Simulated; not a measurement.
The elements of this relaxed trial crystal are hidden behind letters.

```
lattice vectors (Å)
   5.8060    0.0000    0.0000
   0.0000    5.8060    0.0000
   0.0000    0.0000    6.3968
fractional positions
X 0.0000 0.0000 0.0000
Z 0.5000 0.0000 0.9145
Z 0.5000 0.5000 0.7525
Z 0.0000 0.5000 0.0855
Z 0.5000 0.5000 0.2475
Z 0.5000 0.0000 0.4018
Z 0.0000 0.0000 0.5000
Z 0.0000 0.5000 0.5982
```

Level of theory: DFT PBE, scalar-relativistic, plane waves, PAW. The final run on the 8-atom cell used 420 eV, a Γ-centred 6×6×6 mesh, 0.10 eV smearing and no spin polarisation.

```
Space group                              : P-4m2 (No. 115)
Conventional cell                        : a = 5.806 Å, c = 6.397 Å
Volume per atom                          : 26.95 Å³
Density                                  : 6.62 g/cm³
Energy over the elements                 : +0.16 eV/atom
Gap on the 6×6×6 mesh of the 8-atom cell : 0 eV (a metal)
```

Energies are uncorrected and count from the elements' standard states at the same level.

Q: X is a p-block element of period 3 and Z is a p-block element of period 5. Which elements are they?

A: X = Si, Z = Sn, so the formula is SiSn7. Density times volume gives a mean mass of 6.62 × 26.95/1.6605 = 107.4 u per atom, and this set has 107.4 u. Si has 4 Sn at 2.95 Å and 2 Sn at 3.20 Å; around Sn on a site of symmetry 2mm lie 2 Si at 2.95 Å, 4 Sn at 3.08–3.28 Å and 2 Sn at 3.60 Å; Sn on a second site of symmetry 2mm has 6 Sn at 3.07–3.23 Å and 4 Sn at 3.60–3.67 Å; 2 more sites not described. Other sets within the hints have nearly the same mass, so mass alone doesn't settle it; this one was computed.

A structure relaxed within its symmetry needn't be a true minimum. Another cell of the same search, in P-43m, lies 94 meV/atom lower, so this cell isn't the stable form at this level.

Cost: 3 of the runs behind this (PBE cell relaxation; inputs of 8 atoms) needed 34 s to 3.9 min of wall time each, on one thread of Intel Xeon Platinum 8259CL (Skylake/Cascade Lake). Launch command: `dft run input.yaml --threads 1 --pin off --max-ram 2560MiB --backend cpu --events-out ev --progress --plain --runs-dir out`. The hosts were shared with other jobs. The program was a development build.
